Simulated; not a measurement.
input.yaml

```yaml
crystal:
  lattice:
    - [0.0, 3.4148174924, 3.4148174924]
    - [3.4148174924, 0.0, 3.4148174924]
    - [3.4148174924, 3.4148174924, 0.0]
  atoms:
    - { symbol: Lu, position: [0.125, 0.125, 0.125] }
    - { symbol: Lu, position: [0.875, 0.875, 0.875] }
hamiltonian:
  xc: lda
  pseudopotentials:
    kind: paw
    paw:
      Lu: "pseudopotentials/Lu.paw"
basis:
  ecutwfc: 420
  fft_grid_basis: typed
kpoints:
  mp_grid: { grid: [8, 8, 8], shift: [0, 0, 0] }
magnetization:
  spin_polarized: false
scf:
  occupations: { method: fermi_dirac, width: 0.1 }
relax:
  max_steps: 60
  f_tol: 0.01
  cell: {}
```

Output

```
Warning: the record states the generating functional pbe (its physics header spells it `PBE`), which answers neither for hamiltonian.xc's functional nor for the lda family's — results may be inconsistent (PPs are generated against a specific XC)
band count auto-derived: 31 (N_el = 50.0; filled up to band 25; 30 by the electrons, moments and atoms)
Engine: dft, aarch64-unknown-linux-gnu
Pseudopotentials: kind: paw
Pseudopotential: Lu, paw, valence charge 25, recommended cutoff 420 eV (normal) 
Functional definition: SPW92
  exchange = slater_x
  correlation = pw_c
Crystal: 2 atoms, lattice volume = 79.640 Å³
Basis set: ecut = 420 eV, 1471 PW (Γ)
Bands: 31, of which v1, the nominal top of the filled ones, is band 25 counted from 1 (24 counted from 0)
Symmetry: 48 space group operations
Space group: Fd-3m (ITA 227), of the structure as read, at distance tolerance 4.3e-5 Å
k-points: 29 of 512
Non-local potential: Lu, projectors of the file, l = 0: 3, l = 1: 2, l = 2: 2, l = 3: 3
PAW form: soft (Blöchl's): semilocal exchange-correlation on the pseudo side does not see the compensation charge
PAW frozen core: Lu, regenerated for the run's functional, and the local potential with it (the file was generated under x = pbe(κ = 0.804, μ = 0.2195149727645171), c = pbe(β = 0.06672455060314922))
PAW one-centre angular grid: Lu, 590 points (default); XC on 64 Gauss nodes
Initial density: superposition of atomic densities (neutral atoms: chi_scale 0, normalization atom), corrected by the library's trained network
Initial wavefunctions: pseudopotential atomic-orbital guess
Functional: x = slater, c = lda
SCF iter   1: F=—  HF=-28981.799529 eV  |F-HF|=—  |Δ(HF+E_count)|=         —  Δρ=4.50e-3  dr2=1.77e-2  ethr=1.77e-3  ⟨swp⟩=5.7  Hψ=3953  notcnv=0
SCF iter   2: F=—  HF=-28981.805820 eV  |F-HF|=—  |Δ(HF+E_count)|=   6.29e-3  Δρ=4.71e-3  dr2=1.02e-2  ethr=3.53e-5  ⟨swp⟩=3.1  Hψ=2961  notcnv=0
SCF iter   3: F=—  HF=-28981.794054 eV  |F-HF|=—  |Δ(HF+E_count)|=   1.18e-2  Δρ=2.14e-3  dr2=3.46e-3  ethr=2.03e-5  ⟨swp⟩=3.2  Hψ=2336  notcnv=0
SCF iter   4: F=—  HF=-28981.791408 eV  |F-HF|=—  |Δ(HF+E_count)|=   2.65e-3  Δρ=5.45e-4  dr2=2.45e-4  ethr=6.91e-6  ⟨swp⟩=3.1  Hψ=2446  notcnv=0
SCF iter   5: F=—  HF=-28981.791204 eV  |F-HF|=—  |Δ(HF+E_count)|=   2.03e-4  Δρ=1.15e-4  dr2=1.02e-5  ethr=4.90e-7  ⟨swp⟩=3.2  Hψ=2377  notcnv=0
SCF iter   6: F=—  HF=-28981.791197 eV  |F-HF|=—  |Δ(HF+E_count)|=   7.25e-6  Δρ=8.84e-6  dr2=1.04e-7  ethr=2.03e-8  ⟨swp⟩=3.2  Hψ=2316  notcnv=0
SCF iter   7: F=-28981.791197 eV  HF=-28981.791197 eV  |F-HF|=8.37e-10  |Δ(HF+E_count)|=   2.88e-8  Δρ=1.95e-6  dr2=3.60e-9  ethr=2.00e-10  ⟨swp⟩=6.8  Hψ=4958  notcnv=0
SCF 1 converged in 7 iterations: F = -28981.791197 eV  dr2 = 3.60e-9
...
Initial wavefunctions: pseudopotential atomic-orbital guess (no wavefunctions were taken with the density)
iter 1 solved again at ethr=1.02e-7 eV; its pass at ethr=3.10e-3 eV (dr2=5.10e-5 eV) is discarded
SCF iter   1: F=—  HF=-28981.792788 eV  |F-HF|=—  |Δ(HF+E_count)|=         —  Δρ=7.01e-5  dr2=1.80e-7  ethr=1.02e-7  ⟨swp⟩=5.6  Hψ=8000  notcnv=0
SCF iter   2: F=—  HF=-28981.792788 eV  |F-HF|=—  |Δ(HF+E_count)|=   2.95e-7  Δρ=3.68e-5  dr2=7.25e-7  ethr=3.61e-10  ⟨swp⟩=4.0  Hψ=2878  notcnv=0
SCF iter   3: F=—  HF=-28981.792787 eV  |F-HF|=—  |Δ(HF+E_count)|=   1.31e-6  Δρ=1.32e-5  dr2=1.00e-7  ethr=3.61e-10  ⟨swp⟩=4.2  Hψ=2529  notcnv=0
SCF iter   4: F=—  HF=-28981.792787 eV  |F-HF|=—  |Δ(HF+E_count)|=   7.61e-8  Δρ=1.38e-6  dr2=8.79e-10  ethr=2.01e-10  ⟨swp⟩=3.4  Hψ=2190  notcnv=0
SCF iter   5: F=—  HF=-28981.792787 eV  |F-HF|=—  |Δ(HF+E_count)|=  6.55e-11  Δρ=3.44e-7  dr2=6.05e-11  ethr=1.76e-12  ⟨swp⟩=2.7  Hψ=2004  notcnv=0
SCF iter   6: F=-28981.792787 eV  HF=-28981.792787 eV  |F-HF|=3.64e-12  |Δ(HF+E_count)|=    0.00e0  Δρ=5.62e-8  dr2=1.12e-12  ethr=1.00e-12  ⟨swp⟩=8.8  Hψ=6600  notcnv=0
SCF 4 converged in 6 iterations: F = -28981.792787 eV  dr2 = 1.12e-12
relax step   4: F+E_penalty+E_count = -28981.79278665 eV  Δ(F+E_penalty+E_count) = -4.041e-4 eV  max|allowed force component| = 1.850e-17 eV/Å  Δτ_max = 0.0000 Å  P = +0.007 GPa  Ω = 81.912 Å³  stress off target by 6.62e-3 GPa  SCF on the basis re-selected at this cell (its energy is not comparable with the rows above)  (6 SCF iters)
basis re-selected at this cell: Δ(F+E_penalty+E_count) = -4.041e-4 eV, ΔP = +0.004 GPa vs the last step (what re-selecting the basis moved, of the pressure what is left beyond the Pulay correction that the steps carried, after the strain that the cell walked since its last selection, with what the two solves' SCF thresholds leave and, on support functions, any second-order correction that the steps lacked; it is no measure of the basis error at this ecutwfc). This SCF's stress stands 6.62e-3 GPa from its target on what of the cell is left free (relax.cell.stress_tol is 5.00e-2 GPa) and its largest allowed force component is 1.85e-17 eV/Å (relax.f_tol is 1.00e-2 eV/Å): within both
SCF converged after 6 iterations
Free energy (F): -28981.792787 eV
Harris-Foulkes:  -28981.792787 eV  (|F-HF|=3.64e-12)
Internal energy: -28981.653127 eV  (E = F + TS)
E sigma→0 (E₀):  -28981.722957 eV
Entropy (-TS):   -0.139660 eV (-69.830 meV/atom)
Fermi energy:    8.437169 eV
--- Per-component energies (eV) ---
  E_band       = -297.864504
  E_kinetic    = 834.398150
  E_local      = -16044.769859  (includes V_loc(G=0)·N_el)
  E_nonlocal   = 1182.225344
  E_hartree    = 6778.259388
  E_xc         = -428.123428
  E_vxc        = -509.726070  (∫ρ·V_xc dr)
  E_paw        = -14276.047949  (= ΣΔE_a)
  E_vpaw       = 683.489185  (= ΣTr[D̂ρ^β])
  E_aug_tail   = 0.000051  (compensation charges beyond the density's cutoff)
  E_ewald      = -7032.232093
  E_core_change = 4.637270  (= ΣΔE_core)
  E_smearing   = -0.139660  (= −TS)
  E_closure    = -0.000000  (closes the sum)
  Σ components = -28981.792787   (vs F -28981.792787, Δ=0.00e0)
--- Forces (eV/Å), atoms counted from 1 ---
  atom   1  Lu     0.00000000     0.00000000     0.00000000
  atom   2  Lu    -0.00000000     0.00000000     0.00000000
  max |Σ_I F_I| component: 5.42e-18 eV/Å
--- Stress (GPa, compression-positive) ---
        0.006616       0.000000       0.000000
        0.000000       0.006616      -0.000000
        0.000000      -0.000000       0.006616
  P = ⅓ Tr σ = 0.0066 GPa (0.066 kbar)
--- Relaxed structure (3 steps of the walk, 3 accepted, 1 SCFs on fresh bases) ---
  F+E_penalty+E_count = -28981.79278665 eV   max|allowed force component| = 1.850e-17 eV/Å   (the final SCF, on the basis selected at the relaxed cell)
  cell:  # Å, volume = 81.9121 Å³
    - [-3.019007929490637e-33, 3.4469844119258353, 3.4469844119258353]
    - [3.4469844119258353, -1.6177806204443496e-33, 3.4469844119258353]
    - [3.4469844119258353, 3.4469844119258353, -1.5286116098686767e-34]
  atoms:
    - { symbol: Lu, position: [0.12499999999999999, 0.12499999999999999, 0.12499999999999999] }
    - { symbol: Lu, position: [0.8749999999999999, 0.8749999999999999, 0.8749999999999999] }
```

Timing: the run behind this (2 atoms in its input) took 9 s of wall time on 2 threads (processor not recorded). The program was a development build.
